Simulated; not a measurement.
Input

```yaml
crystal:
  lattice:
    - [2.6429346958, 0.0, 0.0]
    - [0.0, 2.6429346958, 0.0]
    - [0.0, 0.0, 2.6429346958]
  atoms:
    - { symbol: Pt, position: [0.0, 0.0, 0.0] }
hamiltonian:
  xc: rpbe
  pseudopotentials:
    kind: paw
    paw:
      Pt: "pseudopotentials/Pt.paw"
basis:
  ecutwfc: 420
  fft_grid_basis: typed
kpoints:
  mp_grid: { grid: [19, 19, 19], shift: [0, 0, 0] }
magnetization:
  spin_polarized: false
scf:
  occupations: { method: fermi_dirac, width: 0.1 }
output:
  write_density: true
  write_potential: true
  elf: true
  volumetric_format: npy
```

and its output:

```
Engine: dft, aarch64-unknown-linux-gnu
Pseudopotentials: kind: paw
Pseudopotential: Pt, paw, valence charge 18, recommended cutoff 420 eV (normal) 
Functional definition: RPBE
  parameter kappa = 0.804
  parameter beta = 0.06672455060314922
  exchange = rpbe_x(kappa = kappa, mu = beta*pi^2/3)
  correlation = pbe_c(beta = beta)
Crystal: 1 atoms, lattice volume = 18.461 Å³
Basis set: ecut = 420 eV, 365 PW (Γ)
Bands: 13, of which v1, the nominal top of the filled ones, is band 9 counted from 1 (8 counted from 0)
Symmetry: 48 space group operations
Space group: Pm-3m (ITA 221), of the structure as read, at distance tolerance 2.6e-5 Å
k-points: 220 of 6859
Non-local potential: Pt, projectors of the file, l = 0: 3, l = 1: 2, l = 2: 2, l = 3: 1
PAW form: soft (Blöchl's): semilocal exchange-correlation on the pseudo side does not see the compensation charge
PAW frozen core: Pt, regenerated for the run's functional, and the local potential with it (the file was generated under x = pbe(κ = 0.804, μ = 0.2195149727645171), c = pbe(β = 0.06672455060314922))
PAW one-centre angular grid: Pt, 590 points (default); XC on 64 Gauss nodes
Initial density: superposition of atomic densities (neutral atoms: chi_scale 0, normalization atom), corrected by the library's trained network
Initial wavefunctions: pseudopotential atomic-orbital guess
Functional: x = rpbe, c = pbe(β = 0.06672455060314922)
SCF iter   1: F=—  HF=-12536.382667 eV  |F-HF|=—  |Δ(HF+E_count)|=         —  Δρ=4.01e-3  dr2=9.96e-4  ethr=1.77e-3  ⟨swp⟩=4.8  Hψ=15076  notcnv=0
SCF iter   2: F=—  HF=-12536.383329 eV  |F-HF|=—  |Δ(HF+E_count)|=   6.62e-4  Δρ=1.99e-3  dr2=2.35e-4  ethr=5.53e-6  ⟨swp⟩=2.0  Hψ=5622  notcnv=0
SCF iter   3: F=—  HF=-12536.383499 eV  |F-HF|=—  |Δ(HF+E_count)|=   1.70e-4  Δρ=5.00e-4  dr2=3.44e-5  ethr=1.30e-6  ⟨swp⟩=2.0  Hψ=3352  notcnv=0
SCF iter   4: F=—  HF=-12536.383498 eV  |F-HF|=—  |Δ(HF+E_count)|=   1.59e-6  Δρ=1.06e-4  dr2=1.05e-6  ethr=1.91e-7  ⟨swp⟩=2.0  Hψ=4025  notcnv=0
iter 5 did not close the SCF: its close was put off for the readings that it lacked (scf_convergence_deferred on its scf_iter line)
SCF iter   5: F=-12536.383499 eV  HF=-12536.383499 eV  |F-HF|=9.09e-9  |Δ(HF+E_count)|=   1.00e-6  Δρ=1.56e-5  dr2=1.17e-8  ethr=5.82e-9  ⟨swp⟩=2.2  Hψ=4025  notcnv=0
SCF iter   6: F=-12536.383499 eV  HF=-12536.383499 eV  |F-HF|=2.82e-10  |Δ(HF+E_count)|=   1.04e-8  Δρ=2.88e-6  dr2=4.44e-10  ethr=6.52e-11  ⟨swp⟩=1.0  Hψ=7503  notcnv=0
SCF 1 converged in 6 iterations: F = -12536.383499 eV  dr2 = 4.44e-10
SCF converged after 6 iterations
Free energy (F): -12536.383499 eV
Harris-Foulkes:  -12536.383499 eV  (|F-HF|=2.82e-10)
Internal energy: -12536.335911 eV  (E = F + TS)
E sigma→0 (E₀):  -12536.359705 eV
Entropy (-TS):   -0.047588 eV (-47.588 meV/atom)
Fermi energy:    17.878559 eV
--- Per-component energies (eV) ---
  E_band       = -216.300286
  E_kinetic    = 636.980601
  E_local      = -1816.085123  (includes V_loc(G=0)·N_el)
  E_nonlocal   = 199.660236
  E_hartree    = 676.686109
  E_xc         = -261.254407
  E_vxc        = -301.599982  (∫ρ·V_xc dr)
  E_paw        = -9467.992561  (= ΣΔE_a)
  E_vpaw       = -288.628570  (= ΣTr[D̂ρ^β])
  E_aug_tail   = 0.000217  (compensation charges beyond the density's cutoff)
  E_ewald      = -2504.293662
  E_core_change = -0.037321  (= ΣΔE_core)
  E_smearing   = -0.047588  (= −TS)
  E_closure    = -0.000000  (closes the sum)
  Σ components = -12536.383499   (vs F -12536.383499, Δ=0.00e0)
--- Band table (eV; the first three rows and the last of 220) ---
  k-point 0: bands = ["-80.0865", "-34.1298", "-34.1298", "-34.1298", "9.7198", "12.4280", "12.4280", "18.1351", "18.1351", "18.1351", "32.9603", "32.9603", "32.9603"]
  k-point 1: bands = ["-80.0859", "-34.1414", "-34.1289", "-34.1289", "9.7973", "12.4420", "12.4950", "18.0672", "18.0672", "18.1403", "32.3788", "33.0960", "33.0960"]
  k-point 2: bands = ["-80.0841", "-34.1748", "-34.1262", "-34.1262", "10.0192", "12.4828", "12.7003", "17.8762", "17.8762", "18.1556", "31.0800", "33.4877", "33.4877"]
  k-point 219: bands = ["-80.0211", "-34.4583", "-34.4581", "-34.4581", "13.2549", "13.2795", "13.2795", "19.7284", "19.7284", "27.3117", "27.8682", "27.8682", "28.0422"]
```

The run behind this took 2.2 s of wall time on 2 threads (processor not recorded). The program was a development build.
